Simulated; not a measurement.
**One structure, 3 elements: CaPb3, SrPb3, BaPb3**

Plane-wave DFT with scalar-relativistic PAW potentials, cutoff 420 eV, Γ-centred meshes chosen by cell and gap, Gaussian smearing with energies taken to zero width. Every cell was relaxed (cell and atoms) in a run of its own, within the symmetry of its start. Functional: PBE.

All members share space group Pm-3n and the same sites; only the element on one set of sites changes (Ca, Sr, Ba). Members needn't be the stable form of their composition. Energies over the elements, where given, are against the elements' standard states in the same functional (H₂, N₂, O₂ and halogens uncorrected, Hg as a solid). The first member:

Space group Pm-3n (No. 223). a = 6.338 Å, b = 6.338 Å, c = 6.338 Å, α = 90.00°, β = 90.00°, γ = 90.00°
```json
{"atom": "Ca", "site": "2a", "symmetry": "m-3.", "x": "0.0000", "y": "0.0000", "z": "0.0000"}
{"atom": "Pb", "site": "6c", "symmetry": "-4m.2", "x": "0.0000", "y": "0.5000", "z": "0.2500"}
```

| compound | V (Å³/atom) | a (Å) | energy over elements (eV/atom) |
| --- | --- | --- | --- |
| CaPb3 | 31.83 | 6.338 | -0.184 |
| BaPb3 | 35.56 | 6.577 | -0.176 |

Q: Predict the member with Sr.

A: V (Å³/atom) 33.70, a (Å) 6.460, energy over elements (eV/atom) -0.188. Interpolating linearly in period between Ca and Ba would give 33.69 Å³/atom (0.0 % too small), with -0.180 eV/atom over the elements. Over the whole series the volume grows at each step down the group; all are metallic on the mesh; binding against the elements is strongest for Sr, level with Ca within the noise of separate runs.

Spin-orbit coupling is left out, which matters for the bands of heavy elements. For Tl, Pb and Bi spin-orbit coupling shifts energies too.

Timing: 7 timed runs behind this needed 2.9 s to 2.7 min of wall time each (median 4 s), on one thread of AMD EPYC (Zen 3) or Arm Neoverse V1 (where recorded). Launch command of the longest: `dft run input.yaml --threads 1 --pin off --max-ram 2560MiB --backend cpu --events-out ev --progress --plain --runs-dir out`. Some hosts were shared, and the program was a development build.
